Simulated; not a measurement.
LaSi (CsCl-type structure)

Computed with an electronic-structure code (plane waves, PAW, 500 eV cutoff): r²SCAN, scalar-relativistic, no spin polarisation, Γ-centred 10×10×10 mesh, 0.05 eV Gaussian smearing; PAW files: the program's generated set soft_2.

```cif
data_structure
_symmetry_space_group_name_H-M 'Pm-3m'
_symmetry_Int_Tables_number 221
_cell_length_a 3.7312
_cell_length_b 3.7312
_cell_length_c 3.7312
_cell_angle_alpha 90.000
_cell_angle_beta 90.000
_cell_angle_gamma 90.000
_cell_volume 51.95
loop_
_atom_site_label
_atom_site_type_symbol
_atom_site_symmetry_multiplicity
_atom_site_Wyckoff_symbol
_atom_site_fract_x
_atom_site_fract_y
_atom_site_fract_z
_atom_site_occupancy
La1 La 1 a 0.00000 0.00000 0.00000 1
Si1 Si 1 b 0.50000 0.50000 0.50000 1
```

This is a trial structure; measured cells of the compound in the Crystallography Open Database are in space group Pnma.

The cell above was scaled in volume, its shape and atoms being fixed by the lattice's symmetry. Energies are counted from the cell above.

Cell and atoms are those of this level's equilibrium.

| V (Å³/atom) | ΔE (meV/atom) | P from the stress (GPa) |
| --- | --- | --- |
| 24.934 | 8.49 | 2.72 |
| 25.454 | 2.06 | 1.30 |
| 25.973 | 0.00 | 0.00 |
| 26.493 | 1.96 | -1.19 |
| 27.012 | 7.61 | -2.28 |
| 27.791 | 22.28 | -3.73 |

Do the energies and the pressures agree? Compare −ΔE/ΔV between neighbouring points (1 meV/Å³ = 0.1602 GPa) with the mean of their pressures.

| interval (Å³/atom) | −ΔE/ΔV (GPa) | mean P (GPa) |
| --- | --- | --- |
| 24.93 to 25.45 | 2.0 | 2.0 |
| 25.45 to 25.97 | 0.6 | 0.6 |
| 25.97 to 26.49 | -0.6 | -0.6 |
| 26.49 to 27.01 | -1.7 | -1.7 |
| 27.01 to 27.79 | -3.0 | -3.0 |
They differ by 0.02 GPa at most.

What do the two routes give for V0, B0 and B0′?

A third-order Birch–Murnaghan fit of the energies: V0 = 25.97 Å³/atom, B0 = 62 GPa, B0′ = 3.4. A polynomial of P in ln V, with B = −dP/d ln V at P = 0: V0 = 25.97 Å³/atom, B0 = 62 GPa, B0′ = 3.5.

B0·V0 = 61.9 GPa × 25.97 Å³ = 10.03 eV/atom sets the scale: near the minimum ΔE ≈ ½ B0 V0 x², with x = V/V0 − 1, and a pressure of 0.6 GPa squeezes the volume by about 1 %. At the ends of the curve: x = −4.0 % predicts 8.0 meV/atom and the run gives 8.5; x = +7.0 % predicts 24.6 meV/atom and the run gives 22.3. The lopsidedness is anharmonic: atoms resist being pushed together more than being pulled apart.

These numbers lack spin–orbit coupling. The cell is a metal with an odd number of electrons, and spin polarisation wasn't tried.

Run times: 6 of the runs behind this (r2SCAN single point; inputs of 2 atoms) took 2.7 to 12 s of wall time each (median 3 s), on 2 threads of Arm Neoverse V2. Launch command: `dft run input.yaml --threads 2 --pin off --max-ram 2662MiB --backend cpu --events-out ev --progress --plain --runs-dir out`. The hosts were shared, and the program was a development build.
